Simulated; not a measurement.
## ZrW$_{2}$ (C15 type) from its elements: all-electron against pseudopotential results

```xyz
6
Lattice="0.0000 3.8271 3.8271 3.8271 0.0000 3.8271 3.8271 3.8271 0.0000" Properties=species:S:1:pos:R:3 pbc="T T T"
Zr    0.9568    0.9568    0.9568
Zr   -0.9568   -0.9568   -0.9568
W     3.8271    3.8271    3.8271
W     1.9135    1.9135    3.8271
W     1.9135    3.8271    1.9135
W     3.8271    1.9135    1.9135
```

The cell comes from a relaxation on PAW files under the same functional, begun from a prototype that needn't be the stable phase.

Level of theory: DFT with PBE, scalar-relativistic, in the program; a Γ-centred 8×8×8 k mesh, Fermi–Dirac smearing of 0.05 eV, no spin polarisation. LAPW: all electrons, basis error target 1 meV/atom; PAW: frozen-core files, cutoff 420 eV.

The elements are taken as W bcc, Zr hcp, each relaxed on PAW files under the same functional and computed by the same method as the compound; zero-point and thermal terms are left out.

Spin–orbit coupling is left out, which matters for the heavy atoms.

(1) What is the formation energy by LAPW, and how far do the other methods lie from it?

(2) Give the LAPW value for one formula unit in kJ/mol.

(3) What Bader charges does the PAW density give?

## Answers

(1) -0.147 eV/atom; PAW +0.2 meV/atom. The compound is bound against these elements; other compounds of the system weren't compared.

(2) -0.147 eV/atom × 3 atoms × 96.485 kJ/(mol·eV) = -42.5 kJ/mol, at zero temperature and without zero-point motion.

(3) Zr1 +1.39 e, W3 -0.70 e.

Of two timed runs behind this (inputs of 6 atoms), the shorter took 29 s of wall time and the longer 3.9 min, on 2 threads of Arm Neoverse V1. Launch command: `dft run input.yaml --threads 2 --pin off --max-ram 5120MiB --backend cpu --events-out ev --progress --plain --runs-dir out`. The hosts were shared with other jobs. The program was a development build.
